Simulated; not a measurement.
Computed with DFT PBE, scalar-relativistic, plane waves, PAW. Settings: cutoff 420 eV, Γ-centred meshes spaced at most about 0.3 Å⁻¹, and about 0.25 Å⁻¹ or finer for metals (2π included), Gaussian smearing. No spin polarisation.

These are static total energies at zero pressure.

Compare these two cells of Cs3TlN2, each relaxed at this level.

A. Space group R-3m (No. 166), trigonal, a = 10.968 Å, c = 13.541 Å. Around Cs lie 2 Tl at 3.89 Å; Tl has 6 Cs at 3.89 Å; around N lies 1 N at 1.11 Å.

B. Space group P-6m2 (No. 187), hexagonal, a = 6.413 Å, c = 10.454 Å. Cs on a site of symmetry -6m2 has 3 Tl at 3.70 Å, 6 Cs at 4.56 Å and 2 N at 4.67 Å; Cs on a site of symmetry 3m has 3 N at 4.21 Å, 3 Cs at 4.56 Å, 3 Tl at 4.56 Å, 3 N at 4.84 Å and 2 Cs at 5.12–5.34 Å; Tl has 3 Cs at 3.70 Å and 6 Cs at 4.56 Å; N is surrounded by 1 N at 1.12 Å, 3 Cs at 4.21 Å and 4 Cs at 4.67–4.84 Å.

Question: Which is lower in energy, and by how much?

Answer: They are level within the accuracy (2 meV/atom apart, with A the lower in these runs). A has space group R-3m (No. 166), 78.4 Å³/atom and no gap on its mesh; B has space group P-6m2 (No. 187), 62.1 Å³/atom and no gap. Counting N atoms around Cs and Tl (those within 1.25 times the shortest such distance or 1.15 times the sum of covalent radii; a plus sign parts nearer from farther groups; the shortest distance is added where it is long for a bond; a slash parts the counts of unlike sites), A has Cs 8 from 5.1 Å, Tl 16 from 6.2 Å and B has Cs 2+2 from 4.7 Å/3+3 from 4.2 Å, Tl 6+6 from 6.0 Å. A and B both hold N–N pairs as short as in free N₂ molecules. Even the lower one lies +0.06 eV/atom against the reference forms of the elements (uncorrected), a margin that errors in the energy of the gaseous reference can exceed. Both come from invented guesses.

The k mesh leaves some 4 meV/atom of noise in the energy of each metallic cell. Spin–orbit coupling, which can matter for Tl, is left out. Cells relaxed within their symmetry can be saddle points.
